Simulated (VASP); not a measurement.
Here is a VASP 6.6.1 calculation.

The input INCAR:

```
SYSTEM = CdO
PREC = Accurate
ENCUT = 520
EDIFF = 1E-7
ISMEAR = 0
SIGMA = 0.1
LREAL = .False.
LASPH = .True.
NELM = 80
ALGO = Normal
ISIF = 3
LWAVE = .False.
LCHARG = .False.
GGA = PE
IBRION = 2
NSW = 80
EDIFFG = -0.002
PSTRESS = 750.0
```

KPOINTS

```
Automatic mesh
0
Gamma
  4 4 4
  0 0 0
```

POSCAR

```
CdO
1.0
    2.8366973700      0.0000000000      0.0000000000
    0.0000000000      2.8366973700      0.0000000000
    0.0000000000      0.0000000000      2.8366973700
Cd O
1 1
Direct
    0.0000000000      0.0000000000      0.0000000000
    0.5000000000      0.5000000000      0.5000000000
```

Potentials or basis: VASP PAW PBE potentials, release 64 (Cd, O).

The run is started by

```bash
$ cat potpaw_PBE.64/Cd/POTCAR potpaw_PBE.64/O/POTCAR > POTCAR
$ mpirun -np 1 vasp_std > vasp.out
```

Estimate the relaxed volume.

9.56 Å³/atom.

Estimate the space group after relaxing (to 0.05 Å).

Pm-3m (No. 221).

Estimate the band gap on the k mesh.

none (metal or under the smearing width).

Final structure:
```
Cd O
1.0
     2.67361    0.00000    0.00000
     0.00000    2.67361    0.00000
     0.00000    0.00000    2.67361
Cd O
1 1
Direct
  0.00000 0.00000 0.00000
  0.50000 0.50000 0.50000
```

Caveat: the k mesh is coarse (spacing up to 0.55 Å⁻¹), so the values aren't converged; the cell is relaxed towards a set pressure, so the enthalpy falls and the energy may rise; the volume moved by over 15 % at a fixed basis, so the end points are rough.

Timing: the PBE cell relaxation behind this (2 atoms in its input) took 35 s of wall time on one MPI rank of AMD EPYC 7R13 (Zen 3). The host was shared with other jobs, which can slow a run.
